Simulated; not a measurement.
Input

```yaml
crystal:
  lattice:
    - [3.7782712642, 0.0, 0.0]
    - [-1.8891356321, 3.2720788972, 0.0]
    - [0.0, 0.0, 5.7607701755]
  atoms:
    - { symbol: Tl, position: [0.3333333333, 0.6666666667, 0.25] }
    - { symbol: Tl, position: [0.6666666667, 0.3333333333, 0.75] }
hamiltonian:
  xc: blyp
  pseudopotentials:
    kind: paw
    paw:
      Tl: "pseudopotentials/Tl.paw"
basis:
  ecutwfc: 420
  fft_grid_basis: typed
kpoints:
  mp_grid: { grid: [16, 16, 9], shift: [0, 0, 0] }
magnetization:
  spin_polarized: false
scf:
  occupations: { method: fermi_dirac, width: 0.1 }
```

Terminal output

```
Engine: dft, x86_64-unknown-linux-gnu
Pseudopotentials: kind: paw
Pseudopotential: Tl, paw, valence charge 13, recommended cutoff 420 eV (normal) 
Functional definition: BLYP
  parameter beta = 0.0042
  parameter a = 0.04918
  parameter b = 0.132
  parameter c = 0.2533
  parameter d = 0.349
  exchange = b88_x(beta = beta)
  correlation = lyp_c(a = a, b = b, c = c, d = d)
Crystal: 2 atoms, lattice volume = 71.219 Å³
Basis set: ecut = 420 eV, 1399 PW (Γ), exchange–correlation on 54×54×80 points (8 copies of the dense FFT grid, shifted against one another)
Bands: 17, of which v1, the nominal top of the filled ones, is band 13 counted from 1 (12 counted from 0)
Symmetry: 24 space group operations
Space group: P63/mmc (ITA 194), of the structure as read, at distance tolerance 4.1e-5 Å
k-points: 150 of 2304
Non-local potential: Tl, projectors of the file, l = 0: 2, l = 1: 2, l = 2: 2, l = 3: 1
PAW form: soft (Blöchl's): semilocal exchange-correlation on the pseudo side does not see the compensation charge
PAW frozen core: Tl, regenerated for the run's functional, and the local potential with it (the file was generated under x = pbe(κ = 0.804, μ = 0.2195149727645171), c = pbe(β = 0.06672455060314922))
PAW one-centre angular grid: Tl, 590 points (default); XC on 64 Gauss nodes
Initial density: superposition of atomic densities (neutral atoms: chi_scale 0, normalization atom), corrected by the library's trained network
Initial wavefunctions: pseudopotential atomic-orbital guess
Functional: x = b88, c = lyp
SCF iter   1: F=—  HF=-22944.115123 eV  |F-HF|=—  |Δ(HF+E_count)|=         —  Δρ=4.97e-3  dr2=1.17e-2  ethr=1.77e-3  ⟨swp⟩=6.0  Hψ=12038  notcnv=0
SCF iter   2: F=—  HF=-22944.113942 eV  |F-HF|=—  |Δ(HF+E_count)|=   1.18e-3  Δρ=2.61e-3  dr2=3.81e-3  ethr=4.50e-5  ⟨swp⟩=2.1  Hψ=5412  notcnv=0
SCF iter   3: F=—  HF=-22944.115096 eV  |F-HF|=—  |Δ(HF+E_count)|=   1.15e-3  Δρ=6.46e-4  dr2=4.53e-4  ethr=1.47e-5  ⟨swp⟩=2.8  Hψ=4495  notcnv=0
SCF iter   4: F=—  HF=-22944.115349 eV  |F-HF|=—  |Δ(HF+E_count)|=   2.53e-4  Δρ=1.11e-4  dr2=8.14e-6  ethr=1.74e-6  ⟨swp⟩=3.0  Hψ=4760  notcnv=0
SCF iter   5: F=—  HF=-22944.115354 eV  |F-HF|=—  |Δ(HF+E_count)|=   5.17e-6  Δρ=4.87e-5  dr2=2.46e-6  ethr=3.13e-8  ⟨swp⟩=2.9  Hψ=4709  notcnv=0
SCF iter   6: F=—  HF=-22944.115358 eV  |F-HF|=—  |Δ(HF+E_count)|=   3.33e-6  Δρ=1.88e-5  dr2=4.60e-7  ethr=9.46e-9  ⟨swp⟩=3.0  Hψ=4653  notcnv=0
SCF iter   7: F=-22944.115358 eV  HF=-22944.115358 eV  |F-HF|=5.07e-9  |Δ(HF+E_count)|=   4.94e-7  Δρ=5.42e-6  dr2=2.37e-8  ethr=3.85e-10  ⟨swp⟩=2.3  Hψ=5155  notcnv=0
SCF 1 converged in 7 iterations: F = -22944.115358 eV  dr2 = 2.37e-8
SCF converged after 7 iterations
Free energy (F): -22944.115358 eV
Harris-Foulkes:  -22944.115358 eV  (|F-HF|=5.07e-9)
Internal energy: -22944.075699 eV  (E = F + TS)
E sigma→0 (E₀):  -22944.095529 eV
Entropy (-TS):   -0.039659 eV (-19.829 meV/atom)
Fermi energy:    8.082076 eV
--- Per-component energies (eV) ---
  E_band       = -42.702290
  E_kinetic    = 663.856407
  E_local      = -2000.473450  (includes V_loc(G=0)·N_el)
  E_nonlocal   = 630.994416
  E_hartree    = 739.345322
  E_xc         = -455.338347
  E_vxc        = -277.098661  (∫ρ·V_xc dr)
  E_paw        = -20387.188142  (= ΣΔE_a)
  E_vpaw       = -538.669743  (= ΣTr[D̂ρ^β])
  E_aug_tail   = 0.000059  (compensation charges beyond the density's cutoff)
  E_ewald      = -2134.982665
  E_core_change = -0.289301  (= ΣΔE_core)
  E_smearing   = -0.039659  (= −TS)
  E_closure    = 0.000000  (closes the sum)
  Σ components = -22944.115358   (vs F -22944.115358, Δ=0.00e0)
```

A run of the calculation behind this (2 atoms in its input) took 1.9 s on 4 threads (processor not recorded). The program was a development build.
